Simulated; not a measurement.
The calculation used an electronic-structure code, DFT PBE, scalar-relativistic, plane waves, PAW. Settings: cutoff 420 eV, Γ-centred meshes spaced at most about 0.3 Å⁻¹, and about 0.25 Å⁻¹ or finer for metals (2π included), Gaussian smearing. No spin polarisation.

Temperature and zero-point effects are left out.

Two forms of GaSb2 were relaxed alike.

A.

```
Ga Sb
1.0
     3.16730    0.00000    0.00000
     0.00000    3.16730    0.00000
     0.00000    0.00000    7.99147
Ga Sb
1 2
Direct
  0.00000 0.00000 0.00000
  0.50000 0.50000 0.30839
  0.50000 0.50000 0.69161
```

B.

```
Ga Sb
1.0
     9.09118   -1.55741    0.00000
     9.09118    1.55741    0.00000
    -0.11465    0.00000    6.00359
Ga Sb
2 4
Cartesian
  13.5287 0.0000 4.7646
  4.5390 0.0000 1.2390
  16.5801 0.0000 5.9087
  15.7392 0.0000 2.8145
  1.4876 0.0000 0.0949
  2.3285 0.0000 3.1891
```

Question: Which form is favoured at zero pressure, and by what margin per atom?

Answer: They are level within the accuracy (5 meV/atom apart, with B the lower in these runs). A has space group P4/mmm (No. 123), 26.7 Å³/atom and no gap on its mesh; B has space group C2/m (No. 12), 28.3 Å³/atom and no gap. Counting Sb atoms around Ga (those within 1.25 times the shortest such distance or 1.15 times the sum of covalent radii; the shortest distance is added where it is long for a bond), A has Ga 8 from 3.3 Å and B has Ga 4. B holds Sb–Sb chains (shortest 2.98 Å); in A the shortest Sb–Sb distance is 3.06 Å, near bonding range too. Even the lower one lies +0.10 eV/atom against the reference forms of the elements (uncorrected), so neither is stable at this level. In A, around Ga lie 4 Ga at 3.17 Å and 8 Sb at 3.33 Å; Sb is surrounded by 5 Sb at 3.06–3.17 Å and 4 Ga at 3.33 Å. In B, Ga is surrounded by 2 Ga at 2.93 Å, 3 Sb at 2.95–3.06 Å, 2 Ga at 3.11 Å, 1 Sb at 3.26 Å and 2 Sb at 3.69 Å; Sb on its first site is surrounded by 5 Sb at 2.98–3.21 Å, 1 Ga at 3.26 Å and 2 Ga at 3.69 Å; Sb on its second site is surrounded by 3 Ga at 2.95–3.06 Å and 4 Sb at 3.06–3.21 Å. Origin: A, invented; B, invented, then shaken at random and relaxed again. Shaken at random and relaxed again, A came back. The lowest form computed isn't among them: it has space group P-3m1 (No. 164), 26.3 Å³/atom and lies 55 meV/atom below the best shown.

The k mesh leaves some 4 meV/atom of noise in the energy of each metallic cell. These runs have no spin–orbit coupling, which can matter for Sb. Cells without such a test can be saddle points. Some structure types and database cells were kept out of the candidates from the start, so a known form may be missing.
